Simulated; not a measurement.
Computed with DFT PBE, scalar-relativistic, plane waves, PAW. All cells share a 420 eV cutoff and Γ-centred k meshes spaced at most about 0.3 Å⁻¹ (about 0.25 or finer for metals, 2π included). Spin is collinear.

Temperature and zero-point effects are left out.

Two forms of TaTi3N4 were relaxed alike.

A. (parallel moments up to 0.3 μB)

```
CELL_PARAMETERS angstrom
2.91978 0.00000 0.00000
-1.45989 2.52861 0.00000
0.00000 0.00000 11.00579
ATOMIC_POSITIONS crystal
Ta 0.00000 0.00000 0.00000
Ti 0.00000 0.00000 0.25594
Ti 0.00000 0.00000 0.50000
Ti 0.00000 0.00000 0.74406
N 0.66667 0.33333 0.87190
N 0.66667 0.33333 0.12810
N 0.66667 0.33333 0.37655
N 0.66667 0.33333 0.62345
```

B. (parallel moments up to 0.2 μB)

```
CELL_PARAMETERS angstrom
5.83415 0.00000 0.00000
-2.91708 5.05252 0.00000
0.00000 0.00000 2.75479
ATOMIC_POSITIONS crystal
Ta 0.66667 0.33333 0.50000
Ti 0.16300 0.32599 0.50000
Ti 0.16300 0.83700 0.50000
Ti 0.67401 0.83700 0.50000
N 0.00000 0.00000 0.00000
N 0.00078 0.50039 0.00000
N 0.49961 0.99922 0.00000
N 0.49961 0.50039 0.00000
```

Problem. Which arrangement of the elements on these sites is preferred, and by what margin?

Solution. A is lower, by 26 meV/atom. The two share one framework of sites and differ in which element sits where. A has Ta and Ti ordered on tungsten carbide sites, space group P-6m2 (No. 187), 10.2 Å³/atom and no gap on its mesh; B has Ta and Ti ordered on tungsten carbide sites, space group P-6m2 (No. 187), 10.2 Å³/atom and no gap. Counting N atoms around Ta and Ti (those within 1.25 times the shortest such distance or 1.15 times the sum of covalent radii), A and B both have Ta 6, Ti 6. In A, Ta is surrounded by 6 N at 2.20 Å, 2 Ti at 2.82 Å and 6 Ta at 2.92 Å; around Ti on a site of symmetry 3m lie 6 N at 2.15–2.20 Å, 1 Ti at 2.69 Å, 1 Ta at 2.82 Å and 6 Ti at 2.92 Å; around N on its first site lie 3 Ti at 2.20 Å and 3 Ta at 2.20 Å; 2 more sites not described. In B, around Ta lie 6 N at 2.18 Å, 2 Ta at 2.75 Å and 6 Ti at 2.92 Å; Ti has 6 N at 2.15–2.19 Å, 6 Ti at 2.75–2.98 Å and 2 Ta at 2.92 Å; N on a site of symmetry -6m2 is surrounded by 6 Ti at 2.15 Å; 1 more site not described. Both come from invented guesses.

For metals, differences of a few meV/atom aren't resolved. These runs have no spin–orbit coupling, which can matter for Ta. The magnetic state reached may not be the lowest. Cells relaxed within their symmetry can be saddle points.
